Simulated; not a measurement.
Method: PBEsol, scalar-relativistic; no spin polarisation; PAW, 420 eV, Γ-centred 8×8×8 mesh, 0.05 eV Gaussian smearing; PAW files: the program's generated set soft_2.

A crystal of composition SrX, relaxed at this level of theory, gives this pattern between 10° and 80°.

Cu Kα1 powder pattern (kinematic, no thermal factors).
```tsv
2θ (°)	relative intensity
21.32	2
22.76	40
31.39	100
39.98	34
43.42	9
45.74	1
46.49	6
49.58	10
51.69	24
60.49	20
62.95	5
65.50	4
67.28	22
72.17	9
72.61	6
79.57	5
```

Which lattice and cell does the pattern come from?

Hexagonal, space group P-6m2 (No. 187), a = 4.507 Å, b = 4.507 Å, c = 4.164 Å, α = 90.00°, β = 90.00°, γ = 120.00°. The line positions fix the lattice at most, not the space group, and lines under 1 % of the strongest aren't listed; this is the group of the computed cell.

The calculation on SrX, where X is one element, gave:

```
Band gap                                              : 1.72 eV
Smallest direct gap                                   : 1.72 eV
Formation energy from the elements (0 K, uncorrected) : -1.60 eV/atom
Bulk modulus (Birch–Murnaghan)                        : 34 GPa
Pressure derivative B0′                               : 4.0
Shear modulus (Hill)                                  : 18.2 GPa
Young's modulus                                       : 46 GPa
Poisson's ratio                                       : 0.27
Elastically stable                                    : yes
```

Sites: Sr on 1a, X on 1f.

Which element is X?
A. Te
B. Sn
C. I
D. Sb

A. X is Te, so the compound is SrTe.

This is a trial structure: the heavier alkaline earths' oxides and chalcogenides take the rock-salt structure.

Kohn–Sham gaps of semilocal functionals lie under measured ones, often by a third or more. Scalar-relativistic only: spin–orbit splittings of the heavy atoms' levels are missing.

Wall time of the runs with 2 atoms in the input, where recorded: PBEsol fixed-volume relaxation (4 runs), 7.8 to 11 s each; PBEsol single point, 12 s; PBEsol elastic-constant run, 84 s. They ran on 4 threads (processor not recorded). Each time covers all that its run computed. The program was a development build.
